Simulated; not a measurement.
## Ta₂NbO₂: competing structures

The calculation used an electronic-structure code, DFT PBE, scalar-relativistic, plane waves, PAW. All cells share a 420 eV cutoff and Γ-centred k meshes spaced at most about 0.3 Å⁻¹ (about 0.25 or finer for metals, 2π included). Spin is collinear in cells that carry moments; the others ran without spin or lost their moments.

Formation energies are uncorrected and refer to the elements' standard structures at the same level (O₂ as a molecule).

All energies are static (0 K, no zero-point motion). Larger cells and other orderings weren't all tried, so the list isn't exhaustive. For metals, differences of a few meV/atom aren't resolved. Spin–orbit coupling, which can matter for Ta, is left out. In P4/mmm at 14.7 Å³/atom, I4/mmm at 13.9 Å³/atom, I4/mmm at 15.1 Å³/atom, P6/mmm, P4/mmm at 20.9 Å³/atom an odd number of electrons in the primitive cell allows no gap without spin; a larger cell or a magnetic state could open one. A magnetic state wasn't ruled out in cells without spin, among them P4/mmm at 14.7 Å³/atom, I4/mmm at 13.9 Å³/atom, I4/mmm at 15.1 Å³/atom, P6/mmm, P4/mmm at 20.9 Å³/atom. The magnetic state reached may not be the lowest.

Invented guesses were relaxed alike, and ends that match in structure, energy and magnetic state were merged. ΔE counts from the first row. Coordination counts O atoms around Nb and Ta (those within 1.25 times the shortest such distance or 1.15 times the sum of covalent radii; the shortest distance is added where it is long for a bond; a slash parts the counts of unlike sites). The ends were matched against large subsets of the Crystallography Open Database and the Materials Project, so a missing match doesn't prove that a structure is unreported.

```csv
#,reached from,type and space group,atoms,Å³/atom,coordination,ΔE (meV/atom),gap on mesh (eV),moments,in databases
1,"a relaxed cell, shaken at random and relaxed again",P4/mmm (No. 123),5,14.7,"Ta 2, Nb 4",0,0.00,none,no match
2,GdSi2Ag2 type (I4/mmm),I4/mmm (No. 139),5,13.9,"Ta 4, Nb 8 from 3.5 Å",261,0.00,none,no match
3,NdMn2Si2 type (I4/mmm),I4/mmm (No. 139),5,15.1,"Ta 4, Nb 2",549,0.00,none,no match
4,random cell,P6/mmm (No. 191),5,14.5,"Ta 2, Nb 6",550,0.00,none,no match
5,random cell,P4/mmm (No. 123),5,20.9,"Ta 2, Nb 8 from 3.2 Å",1249,0.00,none,no match
6,random cell,P-6m2 (No. 187),5,18.9,"Ta 6/6 from 3.1 Å, Nb 2",2257,0.00,"parallel, 0.2 μB",no match
```

The lowest: Space group P4/mmm (No. 123), tetragonal, a = 4.187 Å, c = 4.203 Å. Ta has 2 O at 2.10 Å, 4 Ta at 2.96 Å and 4 Nb at 2.97 Å; Nb is surrounded by 4 O at 2.09 Å and 8 Ta at 2.97 Å; O has 2 Nb at 2.09 Å and 2 Ta at 2.10 Å. Its energy over the elements is −1.35 eV/atom. Whether it is stable depends on the other phases of the system, which aren't compared here. An observed structure of this formula, if there is one, may be missing.

```yaml
crystal:
  lattice:
    - [4.18731, 0.00000, 0.00000]
    - [0.00000, 4.18731, 0.00000]
    - [0.00000, 0.00000, 4.20294]
  atoms:
    - { symbol: Ta, position: [0.50000, 0.00000, 0.50000] }
    - { symbol: Ta, position: [0.00000, 0.50000, 0.50000] }
    - { symbol: Nb, position: [0.50000, 0.50000, 0.00000] }
    - { symbol: O, position: [0.50000, 0.00000, 0.00000] }
    - { symbol: O, position: [0.00000, 0.50000, 0.00000] }
```

The second: Space group I4/mmm (No. 139), tetragonal, a = 3.397 Å, c = 12.015 Å. Ta has 4 O at 2.15 Å and 4 Nb at 2.94 Å; Nb has 8 Ta at 2.94 Å; O has 4 Ta at 2.15 Å and 4 O at 2.40 Å. Counting O atoms around Nb and Ta, the first has Ta 2, Nb 4 and the second has Ta 4, Nb 8 from 3.5 Å. Shaken at random and relaxed again, row 5 falls into row 1, 1.25 eV/atom lower, so it is a saddle point or a shallow minimum. Cells without such a test can be saddle points. Some structure types and database cells were kept out of the candidates from the start, so a known form may be missing.
